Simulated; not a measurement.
Computed with DFT PBE, scalar-relativistic, plane waves, PAW. Settings: cutoff 420 eV, Γ-centred meshes spaced at most about 0.3 Å⁻¹, and about 0.25 Å⁻¹ or finer for metals (2π included), Gaussian smearing. No spin polarisation.

These are static total energies at zero pressure.

Task: Order these relaxed structures of Li5Sn2 by energy, lowest first, with the energy over the lowest of them.
A.

```
CELL_PARAMETERS angstrom
-3.38644 3.38644 3.19471
3.38644 -3.38644 3.19471
3.38644 3.38644 -3.19471
ATOMIC_POSITIONS crystal
Li 0.15521 0.15521 0.54641
Li 0.60880 0.60880 0.45359
Li 0.15521 0.60880 0.00000
Li 0.60880 0.15521 0.00000
Li 0.70848 0.70848 0.00000
Sn 0.13186 0.63186 0.50000
Sn 0.63186 0.13186 0.50000
```

B.

```
CELL_PARAMETERS angstrom
2.35866 1.36177 6.59303
-2.35866 1.36177 6.59303
0.00000 -2.72355 6.59303
ATOMIC_POSITIONS crystal
Li 0.50000 0.50000 0.50000
Li 0.64558 0.64558 0.64558
Li 0.21410 0.21410 0.21410
Li 0.78590 0.78590 0.78590
Li 0.35442 0.35442 0.35442
Sn 0.92618 0.92618 0.92618
Sn 0.07382 0.07382 0.07382
```

Result: B (0 meV/atom), A (143 meV/atom). Forms: B R-3m; A I4mm. Counting all near atoms (those within 1.25 times the shortest distance at each site; a plus sign parts nearer from farther groups; a slash parts the counts of unlike sites): B has Li 8+6, Sn 8+6; A has Li 10/8+4, Sn 8+4. Origin: A, invented; B, reached from a cell as deposited in COD, among other starts.

Cells relaxed within their symmetry can be saddle points. Some structure types and database cells were kept out of the candidates from the start, so a known form may be missing.
